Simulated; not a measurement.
An input and the part of its output that reports the observables at the nuclei.

The cell is an entry of the Crystallography Open Database (COD), relaxed with PBE at fixed cell and then changed (volume scaled by 1.04, ions relaxed).

```yaml
crystal:
  lattice:
    - [7.5632351078, 0.0, 0.0]
    - [-3.7816175539, 6.5499537381, 0.0]
    - [0.0, 0.0, 5.2299288425]
  atoms:
    - { symbol: Ti, position: [0.3333333333, 0.6666666667, 0.0] }
    - { symbol: Ti, position: [0.6666666667, 0.3333333333, 0.5] }
    - { symbol: Ti, position: [0.6666666667, 0.3333333333, 0.0] }
    - { symbol: Ti, position: [0.3333333333, 0.6666666667, 0.5] }
    - { symbol: Ti, position: [0.2507051654, 0.0, 0.25] }
    - { symbol: Ti, position: [0.2507051654, 0.2507051654, 0.75] }
    - { symbol: Ti, position: [0.0, 0.2507051654, 0.25] }
    - { symbol: Ti, position: [0.7492948346, 0.0, 0.75] }
    - { symbol: Ti, position: [0.7492948346, 0.7492948346, 0.25] }
    - { symbol: Ti, position: [0.0, 0.7492948346, 0.75] }
    - { symbol: Si, position: [0.6082865092, 0.0, 0.25] }
    - { symbol: Si, position: [0.6082865092, 0.6082865092, 0.75] }
    - { symbol: Si, position: [0.0, 0.6082865092, 0.25] }
    - { symbol: Si, position: [0.3917134908, 0.0, 0.75] }
    - { symbol: Si, position: [0.3917134908, 0.3917134908, 0.25] }
    - { symbol: Si, position: [0.0, 0.3917134908, 0.75] }
kpoints:
  mp_grid: { grid: [6, 6, 7] }
scf:
  occupations: { method: fermi_dirac, width: 0.05 }
hamiltonian:
  xc: pbe
  pseudopotentials: { kind: paw }
output:
  forces: true
  stress: true
  populations: true
  efg: { quadrupole_moments_barn: { Ti: 0.247 }, contact_densities: true }
  write_density: true
  write_potential: true
  elf: true
  volumetric_format: npy
relax:
  f_tol: 0.02
  max_steps: 60
```

```sh
dft run input.yaml --threads 4 --pin off --max-ram 8192MiB --backend cpu --events-out ev --progress --plain --runs-dir out
```

The run relaxes the ions first, and the block belongs to the relaxed positions.

Of the output, the block on the nuclei alone is shown; the set-up, the SCF iterations, energies, forces and stress are cut. One atom of each set with nearly equal values is shown.

```
--- PAW observables at the nuclei: V_zz in 10²¹ V/m², potentials from the cell's mean, atoms counted from 1 ---
  atom   1  Ti V_zz =    -1.442958   η = 0.0000   by run symmetry: allowed   C_q = -8.6180 MHz
            electrostatic potential = -2530.726635 V   contact ρ = 56785.012193 e/Å³
  atom   5  Ti V_zz =    -3.718742   η = 0.1907   by run symmetry: allowed   C_q = -22.2099 MHz
            electrostatic potential = -2530.000003 V   contact ρ = 56783.683356 e/Å³
  atom  11  Si V_zz =    +3.140014   η = 0.5713   by run symmetry: allowed
            electrostatic potential = -1364.419057 V   contact ρ = 12810.924100 e/Å³
```

The relaxation (4 steps) took 15 s of wall time (54 s of CPU time) and 1.3 GiB at its peak, on 4 threads of AMD EPYC 9R45 (Zen 5) (x86_64; 16 cores open to the job, memory cap 8.0 GiB, no GPU), a shared host with a load of 0.2 a core.

The run finds no gap above 0.1 eV (a metal, or nearly one), so the gradients can move by 10 % or more with the k-mesh. At this changed cell the PBE pressure is -6 GPa.
